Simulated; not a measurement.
All numbers below come from an electronic-structure code, DFT PBE, scalar-relativistic, plane waves, PAW. Settings: cutoff 420 eV, Γ-centred meshes spaced at most about 0.3 Å⁻¹, and about 0.25 Å⁻¹ or finer for metals (2π included), Gaussian smearing. Spin is collinear.

All energies are static (0 K, no zero-point motion).

Two relaxed structures of CsLiCr₂Te₂S₃:

A. (parallel moments up to 2.0 μB, with smaller opposite ones on Te)

```xyz
9
Lattice="3.4216 -5.1807 0.0000 3.4216 5.1807 0.0000 -2.8871 0.0000 7.4376" Properties=species:S:1:pos:R:3 pbc="T T T"
Cs    0.6169    0.0000    0.0634
Li    2.4314    0.0000    4.1156
Cr    0.1823    2.1297    4.1494
Cr    0.1823   -2.1297    4.1494
Te    4.0835    1.5993    2.1595
Te    4.0835   -1.5993    2.1595
S     2.0174   -2.1476    5.4552
S     2.0174    2.1476    5.4552
S     0.0682    0.0000    3.5976
```

B. (parallel moments up to 2.1 μB, with smaller opposite ones on Te)

```xyz
9
Lattice="3.3193 1.9164 6.8798 -3.3193 1.9164 6.8798 0.0000 -3.8328 6.8798" Properties=species:S:1:pos:R:3 pbc="T T T"
Cs    0.0000    0.0000    0.0000
Li    0.0000    0.0000   10.3197
Cr    0.0000    0.0000   16.4801
Cr    0.0000    0.0000    4.1593
Te    0.0000    0.0000   14.0328
Te    0.0000    0.0000    6.6067
S    -2.4147    0.0000   10.3197
S     1.2074   -2.0912   10.3197
S     1.2074    2.0912   10.3197
```

Question: Which would you expect to be lower, and how large is the difference?

Answer: A is lower, by 10 meV/atom. A has space group Cm (No. 8), 29.3 Å³/atom and no gap on its mesh; B has space group R32 (No. 155), 29.2 Å³/atom and no gap. Counting S or Te atoms around Cr, Cs and Li (for each partner element, those within 1.25 times its shortest distance or 1.15 times the sum of covalent radii, where it is the nearest in units of that sum or under 1.3; a plus sign parts groups by distance over the sum of covalent radii), A has Cs 11, Li 5, Cr 4 and B has Cs 6+6, Li 3, Cr 4. In A, Cs has 5 S at 3.58–3.92 Å, 1 Li at 4.01 Å and 6 Te at 4.15–4.36 Å; Li is surrounded by 1 S at 2.42 Å, 2 S at 2.56 Å, 2 Te at 3.02 Å, 4 Cr at 3.10–3.27 Å and 1 Cs at 4.01 Å; around Cr lie 3 S at 2.20–2.25 Å and 1 Te at 2.51 Å; around Te lie 1 Cr at 2.51 Å, 1 Li at 3.02 Å, 1 Te at 3.20 Å, 1 S at 3.55 Å, 1 Cr at 3.59 Å, 3 S at 3.84–3.93 Å, 2 Te at 3.95 Å, 3 Cs at 4.15–4.36 Å and 1 S at 4.26 Å; S on a site of symmetry 1 is surrounded by 2 Cr at 2.24–2.25 Å, 1 Li at 2.56 Å, 3 S at 3.44–3.53 Å, 2 Cs at 3.76–3.92 Å, 2 Te at 3.84–3.93 Å and 1 S at 3.85 Å; 1 more site not described. In B, Cs has 6 Te at 3.84 Å, 6 S at 4.04 Å and 2 Cr at 4.16 Å; Li has 3 S at 2.41 Å; Cr has 3 S at 2.24 Å, 1 Te at 2.45 Å, 3 Li at 3.90 Å, 3 Cr at 4.09 Å and 1 Cs at 4.16 Å; Te is surrounded by 1 Cr at 2.45 Å, 1 Li at 3.71 Å, 3 S at 3.81 Å and 3 Cs at 3.84 Å; S is surrounded by 2 Cr at 2.24 Å, 1 Li at 2.41 Å, 4 S at 3.67 Å, 2 Te at 3.81 Å and 2 Cs at 4.04 Å. Both come from invented guesses. The lowest form computed isn't among them: it has space group P1 (No. 1), 24.1 Å³/atom and lies 69 meV/atom below the best shown.

For metals, differences of a few meV/atom aren't resolved. Spin–orbit coupling, which can matter for Te, is left out. No Hubbard U is applied to the 3d shell of Cr. The magnetic state reached may not be the lowest. Cells relaxed within their symmetry can be saddle points. Some structure types and database cells were kept out of the candidates from the start, so a known form may be missing.
